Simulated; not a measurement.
input.yaml

```yaml
crystal:
  lattice:
    - [4.5755658771, 0.0, 0.0]
    - [-2.2877829386, 3.9625562863, 0.0]
    - [0.0, 0.0, 2.8359130093]
  atoms:
    - { symbol: Ti, position: [1.0, 1.0, 0.0] }
    - { symbol: Ti, position: [0.3333333333, 0.6666666667, 0.5] }
    - { symbol: Ti, position: [0.6666666667, 0.3333333333, 0.5] }
hamiltonian:
  xc: pbesol
  pseudopotentials:
    kind: paw
    paw:
      Ti: "pseudopotentials/Ti.paw"
basis:
  ecutwfc: 420
  fft_grid_basis: typed
kpoints:
  mp_grid: { grid: [9, 9, 13], shift: [0, 0, 0] }
magnetization:
  spin_polarized: false
scf:
  occupations: { method: fermi_dirac, width: 0.1 }
  lower_state_search: "off"
output:
  stress: true
```

Terminal output

```
Warning: the record states the generating functional pbe (its physics header spells it `PBE`), which answers neither for hamiltonian.xc's functional nor for the pbesol family's — results may be inconsistent (PPs are generated against a specific XC)
Engine: dft, x86_64-unknown-linux-gnu
Pseudopotentials: kind: paw
Pseudopotential: Ti, paw, valence charge 12, recommended cutoff 420 eV (normal) 
Functional definition: PBEsol
  exchange = pbesol_x
  correlation = pbesol_c
Crystal: 3 atoms, lattice volume = 51.418 Å³
Basis set: ecut = 420 eV, 987 PW (Γ)
Bands: 22, of which v1, the nominal top of the filled ones, is band 18 counted from 1 (17 counted from 0)
Symmetry: 24 space group operations
Space group: P6/mmm (ITA 191), of the structure as read, at distance tolerance 3.7e-5 Å
k-points: 84 of 1053
Non-local potential: Ti, projectors of the file, l = 0: 3, l = 1: 2, l = 2: 3, l = 3: 1
PAW form: soft (Blöchl's): semilocal exchange-correlation on the pseudo side does not see the compensation charge
PAW frozen core: Ti, regenerated for the run's functional, and the local potential with it (the file was generated under x = pbe(κ = 0.804, μ = 0.2195149727645171), c = pbe(β = 0.06672455060314922))
PAW one-centre angular grid: Ti, 590 points (default); XC on 64 Gauss nodes
Initial density: superposition of atomic densities (neutral atoms: chi_scale 0, normalization atom), corrected by the library's trained network
Initial wavefunctions: pseudopotential atomic-orbital guess
Functional: x = pbesol(κ = 0.804, μ = 0.12345679012345678), c = pbesol(β = 0.046)
SCF iter   1: F=—  HF=-7421.771631 eV  |F-HF|=—  |Δ(HF+E_count)|=         —  Δρ=1.21e-2  dr2=8.45e-2  ethr=1.77e-3  ⟨swp⟩=3.9  Hψ=6238  notcnv=0
SCF iter   2: F=—  HF=-7421.756790 eV  |F-HF|=—  |Δ(HF+E_count)|=   1.48e-2  Δρ=6.47e-3  dr2=3.01e-2  ethr=2.35e-4  ⟨swp⟩=2.0  Hψ=2678  notcnv=0
SCF iter   3: F=—  HF=-7421.751948 eV  |F-HF|=—  |Δ(HF+E_count)|=   4.84e-3  Δρ=4.48e-4  dr2=1.05e-4  ethr=8.36e-5  ⟨swp⟩=2.0  Hψ=2315  notcnv=0
SCF iter   4: F=—  HF=-7421.751982 eV  |F-HF|=—  |Δ(HF+E_count)|=   3.41e-5  Δρ=1.80e-4  dr2=1.91e-5  ethr=2.91e-7  ⟨swp⟩=2.3  Hψ=3414  notcnv=0
SCF iter   5: F=—  HF=-7421.751982 eV  |F-HF|=—  |Δ(HF+E_count)|=   1.75e-7  Δρ=2.82e-5  dr2=2.17e-7  ethr=5.31e-8  ⟨swp⟩=2.0  Hψ=3098  notcnv=0
SCF iter   6: F=-7421.751982 eV  HF=-7421.751982 eV  |F-HF|=4.21e-8  |Δ(HF+E_count)|=   2.79e-7  Δρ=8.46e-6  dr2=5.45e-8  ethr=2.78e-10  ⟨swp⟩=4.0  Hψ=5838  notcnv=0
SCF 1 converged in 6 iterations: F = -7421.751982 eV  dr2 = 5.45e-8
SCF converged after 6 iterations
Free energy (F): -7421.751982 eV
Harris-Foulkes:  -7421.751982 eV  (|F-HF|=4.21e-8)
Internal energy: -7421.647286 eV  (E = F + TS)
E sigma→0 (E₀):  -7421.699634 eV
Entropy (-TS):   -0.104696 eV (-34.899 meV/atom)
Fermi energy:    13.326193 eV
--- Per-component energies (eV) ---
  E_band       = -466.624684
  E_kinetic    = 817.108547
  E_local      = -2428.075411  (includes V_loc(G=0)·N_el)
  E_nonlocal   = 28.416845
  E_hartree    = 996.071304
  E_xc         = -290.057280
  E_vxc        = -364.458632  (∫ρ·V_xc dr)
  E_paw        = -3067.619124  (= ΣΔE_a)
  E_vpaw       = -511.759369  (= ΣTr[D̂ρ^β])
  E_aug_tail   = 0.000343  (compensation charges beyond the density's cutoff)
  E_ewald      = -3477.910663
  E_core_change = 0.418153  (= ΣΔE_core)
  E_smearing   = -0.104696  (= −TS)
  E_closure    = 0.000000  (closes the sum)
  Σ components = -7421.751982   (vs F -7421.751982, Δ=0.00e0)
--- Stress (GPa, compression-positive) ---
       -4.275393       0.000000       0.000000
       -0.000000      -4.275393      -0.000000
        0.000000      -0.000000      -4.481821
  P = ⅓ Tr σ = -4.3442 GPa (-43.442 kbar)
```

The PBEsol equation of state behind this (3 atoms in its input) needed 2.2 s on 2 threads (processor not recorded). The program was a development build.
